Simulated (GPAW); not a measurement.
Input of a GPAW 26.7.0 run:

The input run.py:

```python
from ase.dft.bandgap import bandgap
from ase.io import read, write
from ase.units import Bohr, GPa
from gpaw import GPAW, PW
from gpaw.elf import elf_from_dft_calculation

atoms = read('AlCu.xyz')

calc = GPAW(mode=PW(600),
            xc='PBE',
            kpts={'size': (10, 10, 10), 'gamma': True},
            occupations={'name': 'fermi-dirac', 'width': 0.05},
            nbands=17,
            convergence={'density': 1e-05, 'energy': 1e-05},
            maxiter=150,
            txt='gpaw.txt')
atoms.calc = calc
energy = atoms.get_potential_energy()
forces = atoms.get_forces()
stress = atoms.get_stress()
calc.write('gs.gpw')
write('result.traj', atoms)
print(f'Energy: {energy:.6f} eV')
print('Forces (eV/A):')
print(forces.round(4))
print('Stress (GPa):', (stress / GPa).round(3))
print('Fermi level:', round(calc.get_fermi_level(), 4), 'eV')
print(f'Gap: {bandgap(calc)[0]:.4f} eV, direct: {bandgap(calc, direct=True)[0]:.4f} eV')

# fields on the real-space grid
write('density.cube', atoms, data=calc.get_pseudo_density() * Bohr**3)
write('potential.cube', atoms, data=calc.get_electrostatic_potential())
write('elf.cube', atoms, data=elf_from_dft_calculation(calc).data)
```

AlCu.xyz

```xyz
2
Lattice="0.0000000000 2.2567672800 2.2567672800 2.2567672800 0.0000000000 2.2567672800 2.2567672800 2.2567672800 0.0000000000" Properties=species:S:1:pos:R:3 pbc="T T T"
Al     3.3851509200      3.3851509200      3.3851509200
Cu     0.0000000000      0.0000000000      0.0000000000
```

Potentials or basis: GPAW PAW data sets (gpaw-data 1.2.1), pw.

Command:

```bash
$ OMP_NUM_THREADS=1 python run.py
```

Problem. Predict the band gap on the k mesh.

Solution. None (metal or under the smearing width).

Problem. What does it give for the pressure?

Solution. 117.0 GPa.

Caveat: with these Cu and Au data sets, volumes or pressures lay over 1.5 % or 2 GPa off other programs in two to four cells of ten; the density grid can change from cell to cell, which puts small steps into energies and stress; the cell as given lies far from equilibrium.

Run time: the PBE single point behind this (2 atoms in its input) took 24 s of wall time on one thread of Arm Neoverse N1. The host was shared, so the time is rough.
